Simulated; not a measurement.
## Defects and dopants in Gd2SeO2

Calculated with a plane-wave PAW code (scalar-relativistic, PAW set soft_2), not measured. The host crystal, relaxed (Kohn–Sham gap 1.80 eV):

```
Gd O Se
1.0
     3.86390    0.00000    0.00000
    -1.93195    3.34624    0.00000
     0.00000    0.00000    6.82969
Gd O Se
2 2 1
Direct
  0.33333 0.66667 0.28908
  0.66667 0.33333 0.71092
  0.33333 0.66667 0.62592
  0.66667 0.33333 0.37408
  0.00000 0.00000 0.00000
```

Atoms are relaxed in small periodic supercells at the host's cell. Formation energies are those of the neutral defect, with atoms from and to the elements' standard states and no corrections; they are left out where an element with a U changes, an open 4f shell is known to end too high at times, atoms moved far or the cell holds a carrier in a band. Distances are those to the atoms of the nearest element, out to 1.25 times the shortest (mean and range); atoms of other elements can lie among them. They are left out where the atom moved off its site or the cell is too small to hold the shell. Moments under 0.05 μB aren't shown.

```csv
defect,method,host atoms,formation energy (eV),"nearest element, host → defect (Å)",notes
H interstitial,PBEsol+U (Gd 6 eV),20,–,–,a b
Li interstitial,PBEsol+U (Gd 6 eV),20,–,?,a b
Br on an O site,PBEsol+U (Gd 6 eV),20,6.12,4 Gd: 2.30 → 2.64 (2.62 to 2.69),–
```

Notes: a, one start site alone, and another structure may lie lower; b, the neutral cell holds a carrier in a band of the host.

Q: Fill in the withheld row.

A: nearest element, host → defect (Å): 6 O: 2.39 → 2.29 (2.28 to 2.29).

Caveats: bands were filled unevenly over the k points at some point of the run; one start alone; open f or d shells may hold a state above the lowest; small cells.

Cost: 15 of the runs behind this (inputs of 5 to 21 atoms) took 4.2 s to 2.3 min of wall time each (median 14 s), on 8 threads of various Arm Neoverse and Intel Xeon processors. For example: PBEsol+U single point (3 runs, 20 atoms), 8 to 16 s each; PBEsol+U cell relaxation (6 runs, 5 atoms), 9.3 to 23 s each; PBEsol+U relaxation (3 runs, 20 to 21 atoms), 63 s to 2.3 min each. This isn't a like-for-like benchmark. The machines were shared with other jobs. The program was a development build.
